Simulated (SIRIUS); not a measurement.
# TiS (P-6m2) in SIRIUS: equation of state

Aim: energy against volume of TiS in PBE, for its equilibrium volume and stiffness.

Everything below comes from runs of SIRIUS 7.10.0. Logs are shortened: lines on timing, memory, paths and dates and some standing lists are left out, and cuts for length are marked. The log counts tension as positive stress, the text compression.

### Step 1. Starting point

Symmetry: P-6m2, No. 187, hexagonal system. Conventional cell: a = 3.609 Å, b = 3.609 Å, c = 3.522 Å, α = 90.00°, β = 90.00°, γ = 120.00°. Around Ti (site symmetry -6m2) lie 6 S at 2.73 Å. Around S (site symmetry -6m2) lie 6 Ti at 2.73 Å.

The cell comes from a database or a generator and needn't be the stable form of this composition.

### Step 2. Single point, PBE, 18.67 Å³/atom (volume scaled by 0.94)

sirius.json

```json
{
  "control": {
    "processing_unit": "cpu",
    "verbosity": 2,
    "num_bands_to_print": 16,
    "print_forces": true,
    "print_stress": true
  },
  "parameters": {
    "electronic_structure_method": "pseudopotential",
    "xc_functionals": ["XC_GGA_X_PBE", "XC_GGA_C_PBE"],
    "gk_cutoff": 9.2,
    "pw_cutoff": 18.4,
    "ngridk": [9, 9, 8],
    "shiftk": [0, 0, 0],
    "smearing": "fermi_dirac",
    "smearing_width": 0.0018374661,
    "num_bands": 16,
    "num_mag_dims": 0,
    "num_dft_iter": 100,
    "energy_tol": 1e-08,
    "density_tol": 1e-06
  },
  "iterative_solver": {
    "type": "davidson",
    "min_tolerance": 1e-09,
    "tolerance_scale": [0.1, 0.25]
  },
  "mixer": {
    "type": "anderson",
    "beta": 0.7,
    "max_history": 8
  },
  "settings": {
    "tol_ne": 1e-10,
    "pseudo_grid_cutoff": 6.5
  },
  "unit_cell": {
    "lattice_vectors": [
      [6.680164885725, 0.0, 0.0],
      [-3.340082433603, 5.785192488119, 0.0],
      [0.0, 0.0, 6.519509954922]
    ],
    "atom_coordinate_units": "lattice",
    "atom_types": ["Ti", "S"],
    "atom_files": {
      "Ti": "Ti.json",
      "S": "S.json"
    },
    "atoms": {
      "Ti": [
        [0.0, 0.0, 0.0]
      ],
      "S": [
        [0.6666666667, 0.3333333333, 0.5]
      ]
    }
  }
}
```

Potentials or basis: PseudoDojo 0.4.1 PBE standard (scalar relativistic).

On the command line:

```sh
$ upf_to_json Ti.upf
$ upf_to_json S.upf
$ OMP_NUM_THREADS=1 sirius.scf --input=sirius.json --output=out.json --task=0
```

The program printed:

```text
[info] SIRIUS version : 7.10.0
[info] number of MPI ranks           : 1
[info] MPI grid                      : 1 1
[info] maximum number of OMP threads : 1
[fft] FFT context for density and potential
[fft] =====================================
[fft]   comm size                             : 1
[fft]   plane wave cutoff                     : 18.4
[fft]   grid size                             : 45 45 45   total : 91125
[fft]   grid limits                           : -22 22   -22 22   -22 22
[fft]   number of G-vectors within the cutoff : 13253
[fft]   local number of G-vectors             : 13253
[fft]   number of G-shells                    : 1362
[fft] FFT context for coarse grid
[fft] =====================================
[fft]   comm size                             : 1
[fft]   plane wave cutoff                     : 18.4
[fft]   grid size                             : 45 45 45   total : 91125
[fft]   grid limits                           : -22 22   -22 22   -22 22
[fft]   number of G-vectors within the cutoff : 13253
[fft]   local number of G-vectors             : 13253
[fft]   number of G-shells                    : 1362
[unit cell] lattice vectors
[unit cell]   a1 :       6.6801648857      0.0000000000      0.0000000000
[unit cell]   a2 :      -3.3400824336      5.7851924881      0.0000000000
[unit cell]   a3 :       0.0000000000      0.0000000000      6.5195099549
[unit cell] reciprocal lattice vectors
[unit cell]   b1 :       0.9405733862      0.5430402966     -0.0000000000
[unit cell]   b2 :       0.0000000000      1.0860805963      0.0000000000
[unit cell]   b3 :       0.0000000000     -0.0000000000      0.9637511639
[unit cell] unit cell volume :       251.95324065 [a.u.^3]
[unit cell] 1/sqrt(omega)    :         0.06299992
[unit cell] MT volume        :         0.00000000 ( 0.00%)
[unit cell] IT volume        :       251.95324065 (100.00%)
[unit cell] number of atom types : 2
[unit cell] type id : 0 symbol : Ti mt_radius :  15.850000 num_atoms : 1
[unit cell] type id : 1 symbol :  S mt_radius :  11.450000 num_atoms : 1
[unit cell] total number of atoms : 2
[unit cell] number of symmetry classes : 2
[unit cell] number of PAW atoms : 0
[unit cell] atom id  type id  class id             position                      vector_field
[unit cell] ------------------------------------------------------------------------------------------
[unit cell]      0        0        0      0.00000   0.00000   0.00000      0.00000   0.00000   0.00000
[unit cell]      1        1        1      0.66667   0.33333   0.50000      0.00000   0.00000   0.00000
[unit cell] atom id         position (Cartesian, a.u.)
[unit cell] ---------------------------------------------
[unit cell]      0       0.000000    0.000000    0.000000
[unit cell]      1       3.340082    1.928397    3.259755
[unit cell] class id : 0 atom id : 0
[unit cell] class id : 1 atom id : 1
[unit cell] minimum bond length:     5.049839
[unit cell] total number of pseudo wave-functions: 14
[sym] space group number   : 187
[sym] international symbol : P-6m2
[sym] Hall symbol          : P -6 2
[sym] space group transformation matrix :
[sym]   1.0000  0.0000  0.0000
[sym]   0.0000  1.0000  0.0000
[sym]   0.0000  0.0000  1.0000
[sym] space group origin shift :
[sym]   0.0000  0.0000  0.0000
[sym] number of space group operations  : 12
[sym] number of magnetic group operations : 12
[sym] metric tensor error: 1.2371e-07
[sym] rotation matrix error: 3.2011e-09
[sym] symmetry operations
[... list of symmetry operations ...]
[atom type] label          : Ti
[atom type] --------------------------------------------------------------------------------
[atom type] symbol         : Ti
[atom type] name           :
[atom type] zn             : 12
[... 262 lines left out ...]
[find] Hartree energy of density residual : 1.207636433148e-10
[find] bands are converged : true
[find] iterative solver converged : false
[find] +------------------------------+
[find] | SCF iteration  10 out of 100|
[find] +------------------------------+
[diagonalize] iterative solver tolerance (occupied, empty): 2.54152e-09 2.54152e-09
[diagonalize] average number of iterations: 2.83333
[diagonalize] Lowest band energies
[diagonalize] ik:    0   -1.744571   -0.873376   -0.868266   -0.868266   -0.158081    0.271477    0.271477    0.279157    0.321495    0.410638    0.410638    0.442015    0.442015    0.452936    0.639332    0.660429
[diagonalize] ik:    1   -1.744542   -0.873333   -0.868601   -0.868345   -0.154132    0.250652    0.271518    0.275967    0.326402    0.409311    0.417247    0.428803    0.439128    0.478806    0.630921    0.667402
[diagonalize] ik:    2   -1.744471   -0.873224   -0.869447   -0.868544   -0.143435    0.209438    0.268989    0.271328    0.334891    0.406020    0.415382    0.432974    0.434096    0.511207    0.632864    0.672885
[diagonalize] ik:    3   -1.744389   -0.873100   -0.870403   -0.868771   -0.129717    0.170603    0.262423    0.270615    0.336450    0.402393    0.416149    0.431463    0.449544    0.522995    0.638680    0.688689
[diagonalize] ik:    4   -1.744336   -0.873019   -0.871024   -0.868918   -0.119536    0.146968    0.258704    0.269881    0.332297    0.400087    0.427224    0.431177    0.459705    0.523013    0.629117    0.699238
[diagonalize] ...
[diagonalize] ik:   55   -1.744174   -0.875559   -0.870313   -0.868768   -0.104565    0.170515    0.193048    0.241006    0.358421    0.424049    0.427807    0.432240    0.480302    0.522654    0.607192    0.608430
[diagonalize] ik:   56   -1.744148   -0.875491   -0.870579   -0.868863   -0.101697    0.175997    0.183114    0.237013    0.363194    0.430584    0.430924    0.434452    0.484287    0.500192    0.595072    0.597897
[diagonalize] ik:   57   -1.744179   -0.875572   -0.870072   -0.868944   -0.105079    0.169287    0.198981    0.235885    0.358524    0.424726    0.425569    0.431490    0.480406    0.539584    0.578719    0.640229
[diagonalize] ik:   58   -1.744139   -0.875467   -0.870281   -0.869289   -0.100666    0.177346    0.186100    0.226101    0.367894    0.428286    0.430438    0.443362    0.485751    0.506595    0.544850    0.643278
[diagonalize] ik:   59   -1.744126   -0.875431   -0.869989   -0.869774   -0.099056    0.179861    0.184399    0.219066    0.375125    0.428265    0.428406    0.458512    0.486967    0.503251    0.509447    0.689893
[find] Charges and magnetic moments
[find] --------------------------------------------------------------------------------
[find] total charge          : 18.000000
[find] Energy
[find] --------------------------------------------------------------------------------
[find] valence_eval_sum               :      -6.93152078
[find] <rho|V^{XC}>                   :     -12.72527761
[find] <rho|E^{XC}>                   :     -11.85804762
[find] <mag|B^{XC}>                   :       0.00000000
[find] <rho|V^{H}>                    :      31.16270947
[find] one-electron contribution      :     -25.36895264 (Ha),     -50.73790527 (Ry)
[find] hartree contribution           :      15.58135473
[find] xc contribution                :     -11.85804762
[find] ewald contribution             :     -48.83525842
[find] PAW contribution               :       0.00000000
[find] smearing (-TS)                 :      -0.00016015
[find] SCF correction                 :       0.00002476
[find] Total energy                   :     -70.48087919 (Ha),    -140.96175838 (Ry)
[find] Free energy (E-TS)             :     -70.48103934 (Ha),    -140.96207868 (Ry)
[find] band gap (eV)                  :       0.00000000
[find] Efermi                         :       0.37799884
[find] iteration : 10, RMS : 4.323174502537e-07, energy difference : 5.323116170075e-09
[find] Hartree energy of density residual : 4.690694701250e-11
[find] bands are converged : true
[find] iterative solver converged : true
[find] converged after 11 SCF iterations!
[find] Charges and magnetic moments
[find] --------------------------------------------------------------------------------
[find] total charge          : 18.000000
[find] Energy
[find] --------------------------------------------------------------------------------
[find] valence_eval_sum               :      -6.93152078
[find] <rho|V^{XC}>                   :     -12.72527761
[find] <rho|E^{XC}>                   :     -11.85804762
[find] <mag|B^{XC}>                   :       0.00000000
[find] <rho|V^{H}>                    :      31.16270947
[find] one-electron contribution      :     -25.36895264 (Ha),     -50.73790527 (Ry)
[find] hartree contribution           :      15.58135473
[find] xc contribution                :     -11.85804762
[find] ewald contribution             :     -48.83525842
[find] PAW contribution               :       0.00000000
[find] smearing (-TS)                 :      -0.00016015
[find] SCF correction                 :       0.00002476
[find] Total energy                   :     -70.48087919 (Ha),    -140.96175838 (Ry)
[find] Free energy (E-TS)             :     -70.48103934 (Ha),    -140.96207868 (Ry)
[find] band gap (eV)                  :       0.00000000
[find] Efermi                         :       0.37799884
[ground_state] === stress tensor components [kbar] ===
[ground_state] === stress_kin ===
[ground_state] -21385.840553    0.000034    0.000000
[ground_state]     0.000034-21385.840585    0.000000
[ground_state]     0.000000    0.000000-20876.506486
[ground_state] === stress_har ===
[ground_state] -5624.895142    0.000009    0.000000
[ground_state]     0.000009-5624.895150    0.000000
[ground_state]     0.000000    0.000000-6944.824783
[ground_state] === stress_ewald ===
[ground_state] 20075.425896   -0.000032   -0.000000
[ground_state]    -0.00003220075.425927   -0.000000
[ground_state]    -0.000000   -0.00000016874.916748
[ground_state] === stress_vloc ===
[ground_state]  6973.844044   -0.000011    0.000000
[ground_state]    -0.000011 6973.844054   -0.000000
[ground_state]     0.000000   -0.00000011201.068066
[ground_state] === stress_xc ===
[ground_state]  1175.814342   -0.000002    0.000000
[ground_state]    -0.000002 1175.814344   -0.000000
[ground_state]     0.000000   -0.000000 1172.413157
[ground_state] === stress_core ===
[ground_state]  2899.771258   -0.000005    0.000000
[ground_state]    -0.000005 2899.771262    0.000000
[ground_state]     0.000000    0.000000 2899.275277
[ground_state] === stress_nonloc ===
[ground_state] -3932.362480    0.000006   -0.000000
[ground_state]     0.000006-3932.362486    0.000000
[ground_state]    -0.000000    0.000000-4108.706102
[ground_state] === stress_us_nl ===
[ground_state] -3932.362480    0.000006   -0.000000
[ground_state]     0.000006-3932.362486    0.000000
[ground_state]    -0.000000    0.000000-4108.706102
[ground_state] === stress_total ===
[ground_state]   181.757366   -0.000000   -0.000000
[ground_state]    -0.000000  181.757366    0.000000
[ground_state]    -0.000000    0.000000  217.635877
[ground_state] ==== total Forces in Ha/bohr =====
[ground_state] atom:    0, force:       0.0000000     -0.0000000      0.0000000
[ground_state] atom:    1, force:       0.0000000      0.0000000      0.0000000
[ground_state] ==== ultrasoft contribution from Qij =====
[ground_state] atom:    0, force:       0.0000000      0.0000000      0.0000000
[ground_state] atom:    1, force:       0.0000000      0.0000000      0.0000000
[ground_state] ==== non-local contribution from Beta-projector =====
[ground_state] atom:    0, force:       0.0000000     -0.0000000      0.0000000
[ground_state] atom:    1, force:       0.0000000      0.0000000      0.0000000
[ground_state] ==== contribution from local potential =====
[ground_state] atom:    0, force:       0.0000000      0.0000000      0.0000000
[ground_state] atom:    1, force:       0.0000000      0.0000000      0.0000000
[ground_state] ==== contribution from core density =====
[ground_state] atom:    0, force:       0.0000000     -0.0000000      0.0000000
[ground_state] atom:    1, force:       0.0000000      0.0000000      0.0000000
[ground_state] ==== Ewald forces from ions =====
[ground_state] atom:    0, force:       0.0000000      0.0000000      0.0000000
[ground_state] atom:    1, force:       0.0000000      0.0000000      0.0000000
[~DFT_ground_state] local op. applied: 25776
[~DFT_ground_state] evp. work count: 6584.48
[~DFT_ground_state] number of iterative solver steps: 2246
```

Run time: 78 s. Hardware: 1 thread of Arm Neoverse V1, shared host; peak memory 0.55 GiB.

What came out:

```
Free energy            : -1917.8868 eV
Pressure               : -19.4 GPa
Band gap on the k mesh : none (metal or under the smearing width)
```

### Step 3. Single point, PBE, 19.06 Å³/atom (volume scaled by 0.96)

sirius.json, as its differences from that of step 2:

```diff
@@ -39,5 +39,5 @@
     "lattice_vectors": [
-      [6.680164885725, 0.0, 0.0],
-      [-3.340082433603, 5.785192488119, 0.0],
-      [0.0, 0.0, 6.519509954922]
+      [6.727209850412, 0.0, 0.0],
+      [-3.363604915946, 5.825934622618, 0.0],
+      [0.0, 0.0, 6.565423509587]
     ],
```

Potentials or basis: PseudoDojo 0.4.1 PBE standard (scalar relativistic).

On the command line:

```sh
$ upf_to_json Ti.upf
$ upf_to_json S.upf
$ OMP_NUM_THREADS=1 sirius.scf --input=sirius.json --output=out.json --task=0
```

It took 78 s on 1 thread of Arm Neoverse V1, shared host; peak memory 0.56 GiB.

It converged, with:

```
Free energy            : -1917.7887 eV
Pressure               : -20.2 GPa
Band gap on the k mesh : none (metal or under the smearing width)
```

### Step 4. Single point, PBE, 19.46 Å³/atom (volume scaled by 0.98)

sirius.json, as its differences from that of step 3:

```diff
@@ -39,5 +39,5 @@
     "lattice_vectors": [
-      [6.727209850412, 0.0, 0.0],
-      [-3.363604915946, 5.825934622618, 0.0],
-      [0.0, 0.0, 6.565423509587]
+      [6.773605867274, 0.0, 0.0],
+      [-3.386802924188, 5.86611475181, 0.0],
+      [0.0, 0.0, 6.610703723296]
     ],
```

On the command line:

```sh
$ upf_to_json Ti.upf
$ upf_to_json S.upf
$ OMP_NUM_THREADS=1 sirius.scf --input=sirius.json --output=out.json --task=0
```

Wall time 80 s (1 thread of Arm Neoverse V1, shared host); peak memory 0.58 GiB.

It converged, with:

```
Free energy            : -1917.6868 eV
Pressure               : -20.9 GPa
Band gap on the k mesh : none (metal or under the smearing width)
```

(Continued in part 2 of 2.)
